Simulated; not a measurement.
## Notes on K₂PdCl₆

```yaml
crystal:
  lattice:
    - [0.00000, 4.88314, 4.88314]
    - [4.88314, 0.00000, 4.88314]
    - [4.88314, 4.88314, 0.00000]
  atoms:
    - { symbol: Pd, position: [0.00000, 0.00000, 0.00000] }
    - { symbol: Cl, position: [0.76500, 0.23500, 0.23500] }
    - { symbol: Cl, position: [0.23500, 0.76500, 0.23500] }
    - { symbol: Cl, position: [0.23500, 0.76500, 0.76500] }
    - { symbol: Cl, position: [0.76500, 0.23500, 0.76500] }
    - { symbol: Cl, position: [0.23500, 0.23500, 0.76500] }
    - { symbol: Cl, position: [0.76500, 0.76500, 0.23500] }
    - { symbol: K, position: [0.25000, 0.25000, 0.25000] }
    - { symbol: K, position: [0.75000, 0.75000, 0.75000] }
```

Single point with PBE, no spin polarisation. Cutoff 420 eV, PAW datasets, 5×5×5 Γ-centred k mesh, fermi-dirac filling (width 0.1 eV).

**Forces.** The largest is on Cl6 (and as large on other atoms): 0.57 eV/Å, components (0.00, 0.00, 0.57). It makes 180° with the line to a nearest neighbour, Pd1 at 2.30 Å, pointing away from it.
**Formation energy.** -1.19 eV an atom against the elements' usual phases (free molecules for gases, crystals otherwise, with no correction for O₂ or N₂), so it is bound against them; other compounds may still compete. Relaxing would lower it.
**Charges.** Bader charges in e: K +0.88, Pd +0.96, Cl -0.45. In the mean Pd gives up most and Cl takes most.
**Electronic structure.** The gap is 1.29 eV, indirect (the least direct gap found is 1.31 eV).
**Contacts.** Pd–Cl at 2.30 Å: least valence density 0.66 e/Å³ and ELF 0.38 there. K–Cl at 3.46 Å: least valence density 0.04 e/Å³ and ELF 0.02 there, a closed-shell (ionic or weak) contact. Both are smooth PAW fields, read partly inside the augmentation spheres.

Origin: a known structure type with other elements, at an estimated volume, so it need not be a known compound.

The run behind this (9 atoms in its input) took 63 s (wall time) on one thread (processor not recorded). The program was a development build.
